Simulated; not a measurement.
Free-standing sheet of Ta2N (a trial structure of the M2X type), relaxed with PBE+D3(BJ):

```
Ta N
1.0
     3.07011    0.00000    0.00000
    -1.53506    2.65879    0.00000
     0.00000    0.00000   30.00000
Ta N
2 1
Direct
  0.33333 0.66667 0.53931
  0.66667 0.33333 0.46069
  0.00000 0.00000 0.50000
```

The calculation used an electronic-structure code, DFT PBE+D3(BJ), scalar-relativistic, plane waves, PAW. Cutoff 420 eV; k points 18×18×1 on the computed 3-atom cell (Γ-centred); Gaussian smearing, width 0.10 eV; no spin polarisation. No periodic images along c.

```json
{
 "Band gap on the sampled k points": "none (metal)",
 "Work function": "4.81 eV"
}
```

**Question.** What does r2SCAN give at the same atoms (18×18×1 mesh, 500 eV)?

**Answer.** Band gap on the sampled k points none (metal); work function 4.89 eV.

Spin-orbit coupling is left out, which matters for the bands of heavy elements. Spin polarisation was left out, and a magnetic state may lie lower.

Cost: 2 runs of about 1.8 core-minutes in all, on Arm Neoverse V2 (shared hosts).